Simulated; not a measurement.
Method: DFT PBE, scalar-relativistic, plane waves, PAW. All cells share a 420 eV cutoff and Γ-centred k meshes spaced at most about 0.3 Å⁻¹ (about 0.25 or finer for metals, 2π included). No spin polarisation.

Each guess is relaxed in cell and atoms at zero pressure, on a coarse mesh first where it starts far from rest and then on a converged one. The steps can't lower the symmetry of the start, but it can rise. Energies are static (0 K, no zero-point motion).

Two unrelaxed guesses for HfB3N:

Guess 1.

```
CELL_PARAMETERS angstrom
3.83788 0.00000 0.00000
0.00000 3.83788 0.00000
0.00000 0.00000 3.83788
ATOMIC_POSITIONS crystal
Hf 0.50000 0.50000 0.50000
B 0.50000 0.00000 0.00000
B 0.00000 0.50000 0.00000
B 0.00000 0.00000 0.50000
N 0.00000 0.00000 0.00000
```

Guess 2.

```
CELL_PARAMETERS angstrom
3.15227 0.00000 0.00000
0.00000 3.15227 0.00000
0.00000 0.00000 5.45279
ATOMIC_POSITIONS crystal
Hf 0.50000 0.50000 0.50000
B 0.00000 0.00000 0.33255
B 0.00000 0.00000 0.66745
B 0.00000 0.00000 0.00000
N 0.50000 0.50000 0.00000
```

Question: Where do they end, and which end is lower?

Answer: Guess 2 ends lower, by 0.93 eV/atom. Guess 1: Pm-3m at 11.3 Å³/atom → Pm-3m (antiperovskite type) at 9.4 Å³/atom; Guess 2: P4/mmm at 10.8 Å³/atom → P4/mmm at 11.1 Å³/atom. Counting B or Hf atoms around N (for each partner element, those within 1.25 times its shortest distance or 1.15 times the sum of covalent radii, where it is the nearest in units of that sum or under 1.3), the end of guess 1 has N 14 and the end of guess 2 has N 2. The end of guess 2 holds B–B chains (shortest 1.46 Å); in the end of guess 1 the shortest B–B distance is 2.56 Å. End of guess 1. Conventional cell: a = 3.615 Å. Hf has 12 B at 2.56 Å; B is surrounded by 2 N at 1.81 Å, 4 Hf at 2.56 Å and 8 B at 2.56 Å; N has 6 B at 1.81 Å and 8 Hf at 3.13 Å. End of guess 2. Conventional cell: a = 3.494 Å, c = 4.539 Å. Hf has 2 N at 2.27 Å and 8 B at 2.58 Å; B on a site of symmetry 4mm is surrounded by 2 B at 1.46–1.54 Å, 4 Hf at 2.58 Å and 4 N at 2.91 Å; N has 2 Hf at 2.27 Å, 4 B at 2.47 Å and 8 B at 2.91 Å; 1 more site not described.

Ends held by symmetry can be saddle points. Neither end is the lowest form computed: that has space group R32 (No. 155) and lies 0.53 eV/atom below the better end. Even the lowest of the cells shown lies +0.34 eV/atom against the elements. Spin–orbit coupling, which can matter for Hf, is left out. Some candidate types were left out of the draw beforehand, so a known form may be missing.
